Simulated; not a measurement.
input.yaml

```yaml
crystal:
  lattice:
    - [2.8217266591, 0.0, 0.0]
    - [-1.4108633296, 2.4436869693, 0.0]
    - [0.0, 0.0, 5.0324110316]
  atoms:
    - { symbol: W, position: [0.3333333333, 0.6666666667, 0.25] }
    - { symbol: W, position: [0.6666666667, 0.3333333333, 0.75] }
hamiltonian:
  xc: revpbe
  pseudopotentials:
    kind: paw
    paw:
      W: "pseudopotentials/W.paw"
basis:
  ecutwfc: 420
  fft_grid_basis: typed
kpoints:
  mp_grid: { grid: [15, 15, 7], shift: [0, 0, 0] }
magnetization:
  spin_polarized: false
scf:
  occupations: { method: fermi_dirac, width: 0.1 }
  lower_state_search: "off"
output:
  stress: true
```

Terminal output

```
Engine: dft, aarch64-unknown-linux-gnu
Pseudopotentials: kind: paw
Pseudopotential: W, paw, valence charge 14, recommended cutoff 420 eV (normal) 
Functional definition: revPBE
  parameter kappa = 1.245
  parameter beta = 0.06672455060314922
  exchange = pbe_x(kappa = kappa, mu = beta*pi^2/3)
  correlation = pbe_c(beta = beta)
Crystal: 2 atoms, lattice volume = 34.701 Å³
Basis set: ecut = 420 eV, 677 PW (Γ)
Bands: 18, of which v1, the nominal top of the filled ones, is band 14 counted from 1 (13 counted from 0)
Symmetry: 24 space group operations
Space group: P63/mmc (ITA 194), of the structure as read, at distance tolerance 3.3e-5 Å
k-points: 108 of 1575
Non-local potential: W, projectors of the file, l = 0: 3, l = 1: 2, l = 2: 2, l = 3: 1
PAW form: soft (Blöchl's): semilocal exchange-correlation on the pseudo side does not see the compensation charge
PAW frozen core: W, regenerated for the run's functional, and the local potential with it (the file was generated under x = pbe(κ = 0.804, μ = 0.2195149727645171), c = pbe(β = 0.06672455060314922))
PAW one-centre angular grid: W, 590 points (default); XC on 64 Gauss nodes
Initial density: superposition of atomic densities (neutral atoms: chi_scale 0, normalization atom), corrected by the library's trained network
Initial wavefunctions: pseudopotential atomic-orbital guess
Functional: x = revpbe(κ = 1.245, μ = 0.2195149727645171), c = pbe(β = 0.06672455060314922)
SCF iter   1: F=—  HF=-20786.763506 eV  |F-HF|=—  |Δ(HF+E_count)|=         —  Δρ=6.13e-3  dr2=9.67e-3  ethr=1.77e-3  ⟨swp⟩=5.0  Hψ=8055  notcnv=0
SCF iter   2: F=—  HF=-20786.763268 eV  |F-HF|=—  |Δ(HF+E_count)|=   2.38e-4  Δρ=3.91e-3  dr2=4.30e-3  ethr=3.45e-5  ⟨swp⟩=1.5  Hψ=3054  notcnv=0
SCF iter   3: F=—  HF=-20786.762521 eV  |F-HF|=—  |Δ(HF+E_count)|=   7.48e-4  Δρ=5.05e-4  dr2=4.70e-5  ethr=1.54e-5  ⟨swp⟩=2.0  Hψ=2597  notcnv=0
SCF iter   4: F=—  HF=-20786.762516 eV  |F-HF|=—  |Δ(HF+E_count)|=   4.71e-6  Δρ=1.24e-4  dr2=5.08e-6  ethr=1.68e-7  ⟨swp⟩=2.0  Hψ=3295  notcnv=0
SCF iter   5: F=—  HF=-20786.762515 eV  |F-HF|=—  |Δ(HF+E_count)|=   1.07e-6  Δρ=3.25e-5  dr2=2.06e-7  ethr=1.81e-8  ⟨swp⟩=2.5  Hψ=2605  notcnv=0
SCF iter   6: F=-20786.762515 eV  HF=-20786.762515 eV  |F-HF|=1.71e-10  |Δ(HF+E_count)|=   3.47e-8  Δρ=3.42e-6  dr2=2.59e-9  ethr=3.57e-10  ⟨swp⟩=4.4  Hψ=6279  notcnv=0
SCF 1 converged in 6 iterations: F = -20786.762515 eV  dr2 = 2.59e-9
SCF converged after 6 iterations
Free energy (F): -20786.762515 eV
Harris-Foulkes:  -20786.762515 eV  (|F-HF|=1.71e-10)
Internal energy: -20786.688871 eV  (E = F + TS)
E sigma→0 (E₀):  -20786.725693 eV
Entropy (-TS):   -0.073644 eV (-36.822 meV/atom)
Fermi energy:    20.118460 eV
--- Per-component energies (eV) ---
  E_band       = -219.437503
  E_kinetic    = 893.771371
  E_local      = -1331.817472  (includes V_loc(G=0)·N_el)
  E_nonlocal   = -0.036670
  E_hartree    = 470.405994
  E_xc         = -531.778621
  E_vxc        = -473.976074  (∫ρ·V_xc dr)
  E_paw        = -17142.203842  (= ΣΔE_a)
  E_vpaw       = -248.189391  (= ΣTr[D̂ρ^β])
  E_aug_tail   = -0.000126  (compensation charges beyond the density's cutoff)
  E_ewald      = -3145.004499
  E_core_change = -0.025006  (= ΣΔE_core)
  E_smearing   = -0.073644  (= −TS)
  E_closure    = -0.000000  (closes the sum)
  Σ components = -20786.762515   (vs F -20786.762515, Δ=0.00e0)
--- Stress (GPa, compression-positive) ---
      -10.450055       0.000000       0.000000
        0.000000     -10.450055       0.000000
        0.000000       0.000000      -8.716457
  P = ⅓ Tr σ = -9.8722 GPa (-98.722 kbar)
```

Timing: the revPBE equation of state behind this (2 atoms in its input) took 1.6 s of wall time on 2 threads of Arm Neoverse V1. The host was shared, so the time is rough. The program was a development build.
